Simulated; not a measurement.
## MgRh2O4 — ¹⁷O NMR of the central transition

Cell: a structure deposited in the COD whose atoms were relaxed with PBE, the cell held.

```cif
data_MgRh2O4
_symmetry_space_group_name_H-M 'Fd-3m:1'
_symmetry_Int_Tables_number 227
_cell_length_a 8.5300
_cell_length_b 8.5300
_cell_length_c 8.5300
_cell_angle_alpha 90.000
_cell_angle_beta 90.000
_cell_angle_gamma 90.000
loop_
_atom_site_label
_atom_site_type_symbol
_atom_site_symmetry_multiplicity
_atom_site_Wyckoff_symbol
_atom_site_fract_x
_atom_site_fract_y
_atom_site_fract_z
Mg Mg 8 a 0.5000 0.5000 0.0000
Rh Rh 16 d 0.1250 0.1250 0.6250
O O 32 e 0.8847 0.8847 0.3847
```

One atom of each set is listed; the run and its k-mesh use a cell of 14 atoms with edges of 6.03, 6.03, 6.03 Å.

The numbers come from a DFT calculation (r2SCAN, plane waves and PAW, scalar-relativistic, 500 eV cutoff, Γ-centred 4×4×4 k-points, Fermi–Dirac smearing 0.02 eV).

¹⁷O has I = 5/2 and Q = -25.58 mb (Pyykkö 2018); at 7.05 T its Larmor frequency is ν₀ = 40.7 MHz. Only the quadrupole interaction is simulated: positions count from each site's isotropic chemical shift, and J coupling is left out, as are shift anisotropy and dipolar coupling, which fast spinning averages.

Simulated pattern of one O site (fast magic-angle spinning, Gaussian broadening 0.02 kHz):

offset (kHz), height and a bar:
```
  -0.6078          0 
  -0.5899          1 
  -0.5720          4 #
  -0.5541          5 #
  -0.5362          5 #
  -0.5183          5 ##
  -0.5004          5 ##
  -0.4825          5 ##
  -0.4646          5 ##
  -0.4467          6 ##
  -0.4288          6 ##
  -0.4109          6 ##
  -0.3930          7 ##
  -0.3751         33 ##########
  -0.3572         79 ########################
  -0.3393         55 #################
  -0.3214         44 #############
  -0.3035         39 ############
  -0.2856         36 ###########
  -0.2677         35 ###########
  -0.2498         35 ##########
  -0.2319         34 ##########
  -0.2141         35 ##########
  -0.1962         36 ###########
  -0.1783         38 ###########
  -0.1604         40 ############
  -0.1425         45 #############
  -0.1246         53 ################
  -0.1067         74 ######################
  -0.0888        100 ##############################
  -0.0709         25 #######
  -0.0530          0
```

(1) Which |C_Q| and η does the pattern imply?

Answers

(1) The pattern spans 0.501 kHz before broadening and its centre of gravity is at -0.234 kHz, which fixes P_Q; the places of the horns and steps fix η. That gives P_Q = 1.26 MHz, |C_Q| = 1.26 MHz and η = 0.00. The sign of C_Q can't be read from the pattern.

An axis of threefold or higher order runs through O, so V_zz lies along it and η is zero.

Without spin–orbit coupling (the program notes it for Rh) the gradients can shift by some per cent, and by up to a factor of two, as the program warns.

The run behind this (14 atoms in its input) took 21 s on one thread of Intel Xeon Platinum 8259CL (Skylake/Cascade Lake). The command was `dft run input.yaml --threads 1 --pin off --max-ram 2560MiB --backend cpu --events-out ev --progress --plain --runs-dir out`. The host was shared, and the program was a development build.
